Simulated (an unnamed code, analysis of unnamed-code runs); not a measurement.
**Migration in SnO2 (P4_2/mnm): Be_i hop between interstitial places, charge 0**

Aim: the barrier of one jump in SnO2 (P4_2/mnm) at charge 0: Be_i hop between interstitial places. The model is a cell of 72 host atoms with 1 Be put in; Be is the atom that moves.

Method: plane-wave PAW DFT, PBEsol; nudged elastic band between two relaxed defect structures; PAW set soft_1, in the unnamed code.

Most raw output is cut from this account.

## Step 1: Starting point

The cell holds 73 atoms: 24 Sn, 48 O and 1 Be. Its edges and angles: a = 9.536 Å, b = 9.536 Å, c = 9.636 Å, α = 90.0°, β = 90.0°, γ = 90.0°. It derives from SnO2 (space group P4_2/mnm). Nearest the centre at fractional (0.000, 0.250, 0.667): Be73 at 0.80 Å, O54 at 1.73 Å, O17 at 1.73 Å, O9 at 2.36 Å, O46 at 2.36 Å, O15 at 2.36 Å, O52 at 2.36 Å, Sn32 at 2.38 Å.

The cell's shortest repeat is 9.5 Å.

## Step 2: Relaxation of the start point, charge 0

The ends come first: from an unrelaxed start the top is counted from too high an energy, and the barrier comes out too low. Small random displacements break the symmetry of the ideal sites, so that the defect can distort if it gains by it.

The input, q0.start/input.yaml:

```yaml
crystal:
  lattice:
    - [9.53562392, 0.0, 0.0]
    - [0.0, 9.53562392, 0.0]
    - [0.0, 0.0, 9.63570775]
  atoms:
    - { symbol: Sn, position: [0.25, 0.25, 0.16666667] }
    - { symbol: Sn, position: [0.0, 0.0, 0.0] }
    - { symbol: O, position: [0.09686392, 0.40313608, 0.16666667] }
    - { symbol: O, position: [0.40313608, 0.09686392, 0.16666667] }
    - { symbol: O, position: [0.15313608, 0.15313608, 0.0] }
    - { symbol: O, position: [0.34686392, 0.34686392, 0.0] }
    - { symbol: Sn, position: [0.25, 0.25, 0.5] }
    - { symbol: Sn, position: [0.0, 0.0, 0.33333333] }
[... 61 atom lines left out ...]
    - { symbol: O, position: [0.90313608, 0.59686392, 0.83333333] }
    - { symbol: O, position: [0.65313608, 0.65313608, 0.66666667] }
    - { symbol: O, position: [0.84686392, 0.84686392, 0.66666667] }
    - { symbol: Be, position: [0.0, 0.25, 0.75] }
basis:
  ecutwfc: 420
  xc_grid: 2
hamiltonian:
  xc: pbesol
  pseudopotentials: { kind: paw, paw: { folder: soft_1 }, xc_functional: pbe }
kpoints:
  mp_grid: { grid: [1, 1, 1], shift: [0.25, 0.25, 0.25] }
scf:
  occupations: { method: fixed }
  max_iter: 100
output:
  forces: true
relax:
  f_tol: 0.02
  max_steps: 70
  random_displacement: { amplitude: 0.03, seed: 1249 }
```

Started as:

```bash
dft run input.yaml --threads 4 --pin off --max-ram 8478MiB --backend cpu --events-out ev --progress --plain --runs-dir out
```

Wall time 2.1 min (4 threads of Arm Neoverse V2, shared host); peak memory 1.8 GiB; 8.1 min of CPU time.

Relaxation path:

| step | energy less that of the first step (eV) | largest force component (eV/Å) |
| --- | --- | --- |
| 1 | 0.0000 | 4.4930 |
| 2 | -3.4333 | 1.2201 |
| 3 | -3.8580 | 0.3371 |
| 4 | -3.9173 | 0.1501 |
| 5 | -3.9240 | 0.0229 |
| 6 | -3.9239 | 0.0425 |
| 7 | -3.9240 | 0.0230 |
| 8 | -3.9239 | 0.0418 |
| 9 | -3.9244 | 0.0074 |

Relaxation steps 6, 8 were tried and not accepted.

The atoms that moved most (Å, from the sites as typed, ahead of the random displacement, the mean shift of all atoms taken out):

| atom | dx | dy | dz | length |
| --- | --- | --- | --- | --- |
| O54 | 0.208 | -0.136 | 0.077 | 0.260 |
| O17 | -0.209 | 0.136 | 0.069 | 0.259 |
| O52 | 0.134 | 0.205 | -0.072 | 0.256 |
| O15 | -0.131 | -0.205 | -0.070 | 0.253 |
| Sn13 | 0.161 | 0.021 | 0.056 | 0.172 |
| Sn32 | -0.021 | 0.160 | -0.056 | 0.171 |
| Sn49 | -0.160 | -0.020 | 0.054 | 0.170 |
| Sn14 | 0.021 | -0.158 | -0.055 | 0.169 |

Neighbours of Be73 at the end:

| atom | distance (Å) |
| --- | --- |
| O54 | 1.650 |
| O15 | 1.652 |
| O17 | 1.652 |
| O52 | 1.654 |
| Sn13 | 2.684 |
| Sn32 | 2.684 |
| Sn49 | 2.685 |
| Sn14 | 2.686 |

Numbers from this step:

- free energy: -169810.9981 eV
- r.m.s. move of the farther half of the atoms: 0.03510 Å
- largest move from the ideal geometry of this structure, a common shift of the far atoms taken out: 0.2600 Å

The relaxation gained 3.924 eV and ended with a largest force component of 0.0074 eV/Å.

## Step 3: Relaxation of the end point, charge 0

The end point is relaxed in the same cell and settings, so that the two energies compare. Atoms more than 3.2 Å from the middle of the hop start where the first relaxation left them, the nearer ones on or close to their ideal places, with small random displacements.

The input, q0.end/input.yaml:

```yaml
crystal:
  lattice:
    - [9.53562392, 0.0, 0.0]
    - [0.0, 9.53562392, 0.0]
    - [0.0, 0.0, 9.63570775]
  atoms:
    - { symbol: Sn, position: [0.24983108, 0.25052277, 0.16927963] }
    - { symbol: Sn, position: [0.00390597, 0.00208438, 0.00017124] }
[... 4 atom lines left out ...]
    - { symbol: Sn, position: [0.25, 0.25, 0.5] }
[... 1 atom line left out ...]
    - { symbol: O, position: [0.09686392, 0.40313608, 0.5] }
[... 3 atom lines left out ...]
    - { symbol: Sn, position: [0.25, 0.25, 0.83333333] }
    - { symbol: Sn, position: [0.0, 0.0, 0.66666667] }
    - { symbol: O, position: [0.09686392, 0.40313608, 0.83333333] }
[... 1 atom line left out ...]
    - { symbol: O, position: [0.15313608, 0.15313608, 0.66666667] }
[... 14 atom lines left out ...]
    - { symbol: Sn, position: [0.0, 0.5, 0.66666667] }
[... 10 atom lines left out ...]
    - { symbol: Sn, position: [0.75, 0.25, 0.5] }
[... 2 atom lines left out ...]
    - { symbol: O, position: [0.90313608, 0.09686392, 0.5] }
[... 5 atom lines left out ...]
    - { symbol: O, position: [0.90313608, 0.09686392, 0.83333333] }
[... 1 atom line left out ...]
    - { symbol: O, position: [0.84686392, 0.34686392, 0.66666667] }
[... 18 atom lines left out ...]
    - { symbol: Be, position: [0.0, 0.25, 0.5833] }
basis:
  ecutwfc: 420
  xc_grid: 2
hamiltonian:
  xc: pbesol
  pseudopotentials: { kind: paw, paw: { folder: soft_1 }, xc_functional: pbe }
kpoints:
  mp_grid: { grid: [1, 1, 1], shift: [0.25, 0.25, 0.25] }
scf:
  occupations: { method: fixed }
  max_iter: 100
output:
  forces: true
relax:
  f_tol: 0.02
  max_steps: 70
  random_displacement: { amplitude: 0.01, seed: 1249 }
```

It took 98 s on 4 threads; peak memory 1.8 GiB; 6.2 min of CPU time.

The steps of the relaxation:

| step | energy less that of the first step (eV) | largest force component (eV/Å) |
| --- | --- | --- |
| 1 | 0.0000 | 4.8859 |
| 2 | -3.3672 | 1.1308 |
| 3 | -3.7235 | 0.5120 |
| 4 | -3.8133 | 0.1311 |
| 5 | -3.7770 | 0.5447 |
| 6 | -3.8270 | 0.0341 |
| 7 | -3.8274 | 0.0173 |

Relaxation step 5 was tried and not accepted.

The atoms that moved most (Å, from the sites as typed, ahead of the random displacement):

| atom | dx | dy | dz | length |
| --- | --- | --- | --- | --- |
| O17 | -0.209 | 0.136 | -0.075 | 0.261 |
| O54 | 0.211 | -0.137 | -0.066 | 0.260 |
| O9 | -0.134 | -0.205 | 0.073 | 0.256 |
| O46 | 0.131 | 0.205 | 0.071 | 0.253 |
| Sn43 | -0.161 | -0.021 | -0.055 | 0.171 |
| Sn14 | 0.021 | -0.159 | 0.058 | 0.170 |
| Sn7 | 0.159 | 0.020 | -0.053 | 0.169 |
| Sn32 | -0.020 | 0.157 | 0.057 | 0.168 |

Neighbours of Be73 at the end:

| atom | distance (Å) |
| --- | --- |
| O17 | 1.648 |
| O54 | 1.651 |
| O46 | 1.652 |
| O9 | 1.655 |
| Sn14 | 2.683 |
| Sn43 | 2.683 |
| Sn7 | 2.684 |
| Sn32 | 2.685 |

This step gave:

```
free energy                                                                                       : -169810.9980 eV
r.m.s. move of the farther half of the atoms                                                      : 0.03480 Å
largest move from the ideal geometry of this structure, a common shift of the far atoms taken out : 0.2615 Å
```

The relaxation gained 3.827 eV and ended with a largest force component of 0.017 eV/Å. The end lies within 1 meV of the start.

## Step 4: Nudged elastic band, charge 0

5 movable images are laid between the ends on a pair-potential path, which keeps atoms from colliding in the first guess. Each image feels the true force across the path and a spring force along it. The highest image is set to climb to the top of the path.

This step: plane-wave PAW DFT, PBEsol; nudged elastic band between two relaxed defect structures; PAW set soft_1.

The input, q0.neb/input.yaml:

```yaml
crystal:
  lattice:
    - [9.53562392, 0.0, 0.0]
    - [0.0, 9.53562392, 0.0]
    - [0.0, 0.0, 9.63570775]
  atoms:
    - { symbol: Sn, position: [0.24998743, 0.25077032, 0.16869137] }
    - { symbol: Sn, position: [0.00406232, 0.00233193, -0.00041702] }
    - { symbol: O, position: [0.09502957, 0.40135166, 0.16422629] }
    - { symbol: O, position: [0.4018407, 0.09761331, 0.16580772] }
    - { symbol: O, position: [0.15792633, 0.1540325, -0.00203448] }
    - { symbol: O, position: [0.34855746, 0.35276638, 0.00430862] }
    - { symbol: Sn, position: [0.24803748, 0.25417355, 0.49990814] }
    - { symbol: Sn, position: [0.00072552, 0.00041238, 0.33077497] }
    - { symbol: O, position: [0.09635285, 0.40809095, 0.50116081] }
    - { symbol: O, position: [0.39655314, 0.09675148, 0.50362352] }
    - { symbol: O, position: [0.15116808, 0.15533816, 0.33486345] }
    - { symbol: O, position: [0.34863484, 0.3474754, 0.33477518] }
    - { symbol: Sn, position: [0.26708735, 0.25241555, 0.83886918] }
    - { symbol: Sn, position: [0.00231747, -0.01635607, 0.66072096] }
    - { symbol: O, position: [0.0832471, 0.38191864, 0.82576738] }
    - { symbol: O, position: [0.40670598, 0.09496206, 0.83358759] }
    - { symbol: O, position: [0.13138922, 0.16763212, 0.67353646] }
    - { symbol: O, position: [0.34741353, 0.34750554, 0.66728853] }
    - { symbol: Sn, position: [0.24787974, 0.74646999, 0.16595349] }
    - { symbol: Sn, position: [-0.00381452, 0.49814291, -0.00045622] }
    - { symbol: O, position: [0.09741473, 0.90192139, 0.16483999] }
    - { symbol: O, position: [0.40338761, 0.59730356, 0.16889012] }
    - { symbol: O, position: [0.15355959, 0.64647757, -0.00450758] }
    - { symbol: O, position: [0.34560673, 0.84534057, 0.00085702] }
    - { symbol: Sn, position: [0.2555649, 0.74958429, 0.49671276] }
    - { symbol: Sn, position: [-0.00038054, 0.50004964, 0.33071752] }
    - { symbol: O, position: [0.10273373, 0.9021801, 0.49540273] }
    - { symbol: O, position: [0.40496404, 0.59555258, 0.49872248] }
    - { symbol: O, position: [0.15254425, 0.65199544, 0.33330625] }
    - { symbol: O, position: [0.34729648, 0.84710672, 0.33065892] }
    - { symbol: Sn, position: [0.25234615, 0.75019382, 0.83369761] }
    - { symbol: Sn, position: [-0.00205206, 0.51703196, 0.66060327] }
    - { symbol: O, position: [0.09748359, 0.90332815, 0.83236869] }
    - { symbol: O, position: [0.40303694, 0.59683767, 0.83299906] }
    - { symbol: O, position: [0.15507119, 0.65684449, 0.66556219] }
    - { symbol: O, position: [0.34686503, 0.84738231, 0.66661585] }
    - { symbol: Sn, position: [0.75035445, 0.24971767, 0.16863796] }
    - { symbol: Sn, position: [0.49954654, -0.00525989, 0.00267072] }
    - { symbol: O, position: [0.59850062, 0.40289682, 0.16579195] }
    - { symbol: O, position: [0.9052945, 0.09914775, 0.16438503] }
    - { symbol: O, position: [0.651894, 0.14766122, 0.00378819] }
    - { symbol: O, position: [0.8425402, 0.34636626, -0.00156808] }
    - { symbol: Sn, position: [0.75217951, 0.24621675, 0.49980305] }
    - { symbol: Sn, position: [0.49633214, 0.00256326, 0.33342457] }
    - { symbol: O, position: [0.60368948, 0.40369226, 0.50356927] }
    - { symbol: O, position: [0.90381095, 0.09228218, 0.50116927] }
    - { symbol: O, position: [0.65157505, 0.15304178, 0.33425603] }
    - { symbol: O, position: [0.84913497, 0.34509803, 0.33536139] }
    - { symbol: Sn, position: [0.73340937, 0.24811362, 0.83868605] }
    - { symbol: Sn, position: [0.50013526, -0.00203152, 0.66571235] }
    - { symbol: O, position: [0.59384286, 0.40556593, 0.83354872] }
    - { symbol: O, position: [0.91740127, 0.11864153, 0.82560729] }
    - { symbol: O, position: [0.65292862, 0.15298876, 0.66678796] }
    - { symbol: O, position: [0.86881312, 0.33289878, 0.67441354] }
    - { symbol: Sn, position: [0.75245607, 0.75402115, 0.16604998] }
    - { symbol: Sn, position: [0.50083325, 0.50570829, 0.00262219] }
    - { symbol: O, position: [0.59694738, 0.90322567, 0.16897093] }
    - { symbol: O, position: [0.9028158, 0.59852799, 0.16485728] }
    - { symbol: O, position: [0.65470019, 0.65513013, 0.00048369] }
    - { symbol: O, position: [0.84678891, 0.85387165, -0.00386294] }
    - { symbol: Sn, position: [0.74474569, 0.75097849, 0.4967581] }
    - { symbol: Sn, position: [0.50393502, 0.49798195, 0.33340328] }
    - { symbol: O, position: [0.59528015, 0.90498644, 0.49873976] }
    - { symbol: O, position: [0.89761526, 0.5984602, 0.49532016] }
    - { symbol: O, position: [0.65302316, 0.65345722, 0.330281] }
    - { symbol: O, position: [0.84775774, 0.84852478, 0.33381426] }
    - { symbol: Sn, position: [0.74797005, 0.75027847, 0.83377435] }
    - { symbol: Sn, position: [0.50022089, 0.50251522, 0.66565034] }
    - { symbol: O, position: [0.59728867, 0.90354796, 0.83301659] }
    - { symbol: O, position: [0.90278134, 0.59709889, 0.83243205] }
    - { symbol: O, position: [0.65337826, 0.65322112, 0.66616987] }
    - { symbol: O, position: [0.84523189, 0.84374429, 0.66619122] }
    - { symbol: Be, position: [0.00031505, 0.25046669, 0.75005417] }
basis:
  ecutwfc: 420
  xc_grid: 2
hamiltonian:
  xc: pbesol
  pseudopotentials: { kind: paw, paw: { folder: soft_1 }, xc_functional: pbe }
kpoints:
  mp_grid: { grid: [1, 1, 1], shift: [0.25, 0.25, 0.25] }
scf:
  occupations: { method: fixed }
  max_iter: 100
output:
  forces: true
neb:
  images: 5
  f_tol: 0.04
  climbing: true
  initial_path: idpp
  max_iterations: 45
  order_check: false
  final_atoms:
    - { symbol: Sn, position: [0.2499423, 0.25077424, 0.16341615] }
    - { symbol: Sn, position: [0.00068449, 0.00045635, 0.0015299] }
[... 4 atom lines left out ...]
    - { symbol: Sn, position: [0.26682262, 0.25239099, 0.49342357] }
[... 1 atom line left out ...]
    - { symbol: O, position: [0.08292076, 0.38183993, 0.50648674] }
[... 4 atom lines left out ...]
    - { symbol: Sn, position: [0.00232022, -0.01640367, 0.67158743] }
    - { symbol: O, position: [0.0967394, 0.40845459, 0.83111901] }
[... 1 atom line left out ...]
    - { symbol: O, position: [0.1313388, 0.16768382, 0.65780001] }
[... 14 atom lines left out ...]
    - { symbol: Sn, position: [-0.00199024, 0.51669627, 0.67147922] }
[... 10 atom lines left out ...]
    - { symbol: Sn, position: [0.73330729, 0.24802016, 0.4932343] }
[... 2 atom lines left out ...]
    - { symbol: O, position: [0.91706166, 0.11856838, 0.50631561] }
[... 2 atom lines left out ...]
    - { symbol: Sn, position: [0.75221435, 0.24631519, 0.83229803] }
[... 2 atom lines left out ...]
    - { symbol: O, position: [0.90377636, 0.09221832, 0.8310951] }
[... 1 atom line left out ...]
    - { symbol: O, position: [0.86908951, 0.33273454, 0.6586867] }
[... 18 atom lines left out ...]
    - { symbol: Be, position: [-3.321e-05, 0.24998546, 0.58212185] }
```

Wall time 19 min (4 threads); peak memory 3.9 GiB.

Images along the path:

| image | path (Å) | energy (eV) | Be73: x, y, z (Å) |
| --- | --- | --- | --- |
| 0 | 0.000 | 0.0000 | 0.003, 2.388, 7.227 |
| 1 | 0.440 | 0.3135 | 0.070, 2.511, 6.948 |
| 2 | 0.880 | 0.7049 | 0.186, 2.691, 6.645 |
| 3 | 1.320 | 0.7233 | 0.221, 2.745, 6.267 |
| 4 | 1.658 | 0.5752 | 0.133, 2.613, 6.026 |
| 5 | 1.996 | 0.1755 | 0.042, 2.469, 5.805 |
| 6 | 2.334 | 0.0001 | 0.000, 2.384, 5.609 |

Read from the output:

```
free energy      : -169810.2749 eV
barrier forward  : 0.7233 eV
barrier backward : 0.7231 eV
end less start   : 1.45e-4 eV
hop length       : 1.618 Å
```

Track of the atom that was set to move:

| image | x (Å) | y (Å) | z (Å) | nearest neighbour | distance (Å) |
| --- | --- | --- | --- | --- | --- |
| 0 | 0.003 | 2.388 | 7.227 | O | 1.65 |
| 1 | 0.07 | 2.511 | 6.948 | O | 1.61 |
| 2 | 0.186 | 2.691 | 6.645 | O | 1.59 |
| 3 | 0.221 | 2.745 | 6.267 | O | 1.593 |
| 4 | 0.133 | 2.613 | 6.026 | O | 1.591 |
| 5 | 0.042 | 2.469 | 5.805 | O | 1.622 |
| 6 | 0 | 2.384 | 5.609 | O | 1.648 |

The band met its tolerance of 0.04 eV/Å after 12 iterations, with image 3 on top (the start counts as 0). Be73, which moves farthest between the ends, has 4 O at 1.65 Å nearest at the start and 3 O at 1.59 to 1.68 Å at the top.

## Step 5: Single point at the start point, PBEsol, denser k-mesh

Three single points on a mesh of more k-points (start, top, end) test the sampling. The start is shown; top and end are run alike.

This step: plane-wave PAW DFT, PBEsol; single point of a defect supercell on a structure of the PBEsol path; PAW set soft_1.

The input, q0.start.mesh/input.yaml:

```yaml
crystal:
  lattice:
    - [9.53562392, 0.0, 0.0]
    - [0.0, 9.53562392, 0.0]
    - [0.0, 0.0, 9.63570775]
  atoms:
    - { symbol: Sn, position: [0.24998743, 0.25077032, 0.16869137] }
    - { symbol: Sn, position: [0.00406232, 0.00233193, -0.00041702] }
[... 4 atom lines left out ...]
    - { symbol: Sn, position: [0.24803748, 0.25417355, 0.49990814] }
[... 1 atom line left out ...]
    - { symbol: O, position: [0.09635285, 0.40809095, 0.50116081] }
[... 4 atom lines left out ...]
    - { symbol: Sn, position: [0.00231747, -0.01635607, 0.66072096] }
    - { symbol: O, position: [0.0832471, 0.38191864, 0.82576738] }
[... 1 atom line left out ...]
    - { symbol: O, position: [0.13138922, 0.16763212, 0.67353646] }
[... 14 atom lines left out ...]
    - { symbol: Sn, position: [-0.00205206, 0.51703196, 0.66060327] }
[... 10 atom lines left out ...]
    - { symbol: Sn, position: [0.75217951, 0.24621675, 0.49980305] }
[... 2 atom lines left out ...]
    - { symbol: O, position: [0.90381095, 0.09228218, 0.50116927] }
[... 2 atom lines left out ...]
    - { symbol: Sn, position: [0.73340937, 0.24811362, 0.83868605] }
[... 2 atom lines left out ...]
    - { symbol: O, position: [0.91740127, 0.11864153, 0.82560729] }
[... 1 atom line left out ...]
    - { symbol: O, position: [0.86881312, 0.33289878, 0.67441354] }
[... 18 atom lines left out ...]
    - { symbol: Be, position: [0.00031505, 0.25046669, 0.75005417] }
basis:
  ecutwfc: 420
  xc_grid: 2
hamiltonian:
  xc: pbesol
  pseudopotentials: { kind: paw, paw: { folder: soft_1 }, xc_functional: pbe }
kpoints:
  mp_grid: { grid: [2, 2, 2], shift: [0.5, 0.5, 0.5] }
scf:
  occupations: { method: fixed }
  max_iter: 100
output:
  forces: true
  eigenvalues: true
checkpoint:
  write: "../q0.start.mesh.run"
  compress: false
  write_wavefunctions: false
  write_every: 100000
```

The job ended after 86 s (4 threads; peak memory 5.5 GiB).

This step gave:

```
free energy : -169810.9975 eV
```

## Step 6: Single point at the end point, PBEsol, denser k-mesh

The same for the end of the band.

This step: plane-wave PAW DFT, PBEsol; single point of a defect supercell on a structure of the PBEsol path; PAW set soft_1.

The input, q0.end.mesh/input.yaml:

```yaml
crystal:
  lattice:
    - [9.53562392, 0.0, 0.0]
    - [0.0, 9.53562392, 0.0]
    - [0.0, 0.0, 9.63570775]
  atoms:
    - { symbol: Sn, position: [0.2499423, 0.25077424, 0.16341615] }
    - { symbol: Sn, position: [0.00068449, 0.00045635, 0.0015299] }
[... 6 atom lines left out ...]
    - { symbol: O, position: [0.08292076, 0.38183993, 0.50648674] }
[... 3 atom lines left out ...]
    - { symbol: Sn, position: [0.24819055, 0.25428034, 0.83234929] }
    - { symbol: Sn, position: [0.00232022, -0.01640367, 0.67158743] }
    - { symbol: O, position: [0.0967394, 0.40845459, 0.83111901] }
[... 1 atom line left out ...]
    - { symbol: O, position: [0.1313388, 0.16768382, 0.65780001] }
[... 14 atom lines left out ...]
    - { symbol: Sn, position: [-0.00199024, 0.51669627, 0.67147922] }
[... 10 atom lines left out ...]
    - { symbol: Sn, position: [0.73330729, 0.24802016, 0.4932343] }
[... 2 atom lines left out ...]
    - { symbol: O, position: [0.91706166, 0.11856838, 0.50631561] }
[... 2 atom lines left out ...]
    - { symbol: Sn, position: [0.75221435, 0.24631519, 0.83229803] }
[... 2 atom lines left out ...]
    - { symbol: O, position: [0.90377636, 0.09221832, 0.8310951] }
[... 1 atom line left out ...]
    - { symbol: O, position: [0.86908951, 0.33273454, 0.6586867] }
[... 18 atom lines left out ...]
    - { symbol: Be, position: [-3.321e-05, 0.24998546, 0.58212185] }
basis:
  ecutwfc: 420
  xc_grid: 2
hamiltonian:
  xc: pbesol
  pseudopotentials: { kind: paw, paw: { folder: soft_1 }, xc_functional: pbe }
kpoints:
  mp_grid: { grid: [2, 2, 2], shift: [0.5, 0.5, 0.5] }
scf:
  occupations: { method: fixed }
  max_iter: 100
output:
  forces: true
  eigenvalues: true
checkpoint:
  write: "../q0.end.mesh.run"
  compress: false
  write_wavefunctions: false
  write_every: 100000
```

It took 72 s on 4 threads; peak memory 5.4 GiB.

Residual by cycle:

cycle, log10 residual and a bar from the least value:
```
        1        1.5 ##############################
        2        0.7 ###########################
        3       -0.1 ########################
        4       -1.5 ###################
        5       -2.1 ################
        6       -2.6 ##############
        7       -4.0 #########
        8       -4.3 ########
        9       -5.9 #
       10       -6.3
```

The run was cut off at its time limit.

After 10 cycles the residual stands at 5.5e-7.

[end of part 1 of 2]

[Logs are printed without paths, hosts, clocks, repeated set-up lines and the standing remarks that a program may print on its own settings, such as how far it seeks lower states.]

[Hosts, paths, dates, database ids (printed as entryN), source tags and the programs' standing remarks are cut or masked in the printed files.]
